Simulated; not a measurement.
## Is this Zn2SeS structure a true minimum?

The structure comes from a generated guess, relaxed at this level; another structure or a mixture of phases may lie lower.

Method: DFT PBE, scalar-relativistic, plane waves, PAW. Cutoff 420 eV; k points 12×12×2 on the computed 8-atom cell (Γ-centred); Gaussian smearing, width 0.02 eV; no spin polarisation.

The cell below (8 atoms, space group P3m1 (No. 156)) is relaxed within its symmetry.

```cif
data_structure
_symmetry_space_group_name_H-M 'P 1'
_symmetry_Int_Tables_number 1
_cell_length_a 3.9495
_cell_length_b 3.9495
_cell_length_c 12.9326
_cell_angle_alpha 90.000
_cell_angle_beta 90.000
_cell_angle_gamma 120.000
_cell_volume 174.70
loop_
_atom_site_label
_atom_site_type_symbol
_atom_site_fract_x
_atom_site_fract_y
_atom_site_fract_z
_atom_site_occupancy
Zn1 Zn 0.00000 0.00000 0.01080 1
Zn2 Zn 0.00000 0.00000 0.48956 1
Zn3 Zn 0.33333 0.66667 0.25002 1
Zn4 Zn 0.66667 0.33333 0.75027 1
Se1 Se 0.00000 0.00000 0.68146 1
Se2 Se 0.66667 0.33333 0.94182 1
S1 S 0.00000 0.00000 0.19287 1
S2 S 0.33333 0.66667 0.43320 1
```

For the test it was strained at random (σ = 1.5 % a component), the atoms were moved at random (σ = 0.05 Å), and all was relaxed again on a coarse 6×6×1 mesh (in the run’s order of axes) with 0.10 eV smearing, with no symmetry imposed.

Question: What happens?

Answer: It returns, within 1 meV/atom of the unmoved cell on that mesh and with the same symmetry when read at 0.1 Å. So it is stable against the distortions that fit this cell and that this random move excites. Modes that don't fit the cell aren't tested.

Wall time of the runs with 8 atoms in the input, where recorded: PBE single point, 2.3 s; PBE cell relaxation (2 runs), 28 to 40 s each. They ran on 4 threads of AMD EPYC 7R43 (Zen 3). Launch command: `dft run input.yaml --threads 4 --pin off --max-ram 8192MiB --backend cpu --events-out ev --progress --plain --runs-dir out`. The times give a sense of scale, and aren't a controlled comparison. The hosts were shared, so the times are rough. The program was a development build.
